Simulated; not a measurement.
**Relaxing niobium (hcp)**

Level of theory: DFT, LDA (PW92), plane waves (420 eV) with PAW, scalar-relativistic. (PAW data from PBE, frozen cores regenerated.)

k-point mesh 12×12×7, Fermi-Dirac smearing 0.1 eV, no spin polarisation. Cell and atoms relax.

Starting structure:

```yaml
crystal:
  lattice:
    - [2.9403180252, 0.0, 0.0]
    - [-1.4701590126, 2.546390105, 0.0]
    - [0.0, 0.0, 4.8015393351]
  atoms:
    - { symbol: Nb, position: [0.3333333333, 0.6666666667, 0.25] }
    - { symbol: Nb, position: [0.6666666667, 0.3333333333, 0.75] }
hamiltonian:
  xc: lda
  pseudopotentials:
    kind: paw
    paw:
      Nb: "pseudopotentials/Nb.paw"
basis:
  ecutwfc: 420
  fft_grid_basis: typed
kpoints:
  mp_grid: { grid: [12, 12, 7], shift: [0, 0, 0] }
magnetization:
  spin_polarized: false
scf:
  occupations: { method: fermi_dirac, width: 0.1 }
relax:
  max_steps: 60
  f_tol: 0.01
  cell: {}
```

Q: The pressure at the start is -3.2 GPa. By how much does the volume change?

A: From 17.98 to 17.66 Å³ per atom, -1.7 %. The final cell has a = 2.812 Å, c = 5.161 Å (c/a = 1.835).

Q: How much energy does the relaxation gain?

A: 64.7 meV per atom.

Path of the relaxation (the plane waves are chosen anew near the end, which can shift the energy a little):

```csv
step,E − E(final) (meV/atom),V (Å³/atom),P (GPa),max force (eV/Å)
0,64.73,17.975,-3.22,0.000
1,33.06,16.791,9.81,0.000
2,3.59,17.350,3.41,0.000
3,0.09,17.663,0.00,0.000
4,0.00,17.663,0.01,0.000
```

The run behind this (2 atoms in its input) took 7.1 s on 2 threads (processor not recorded). The program was a development build.
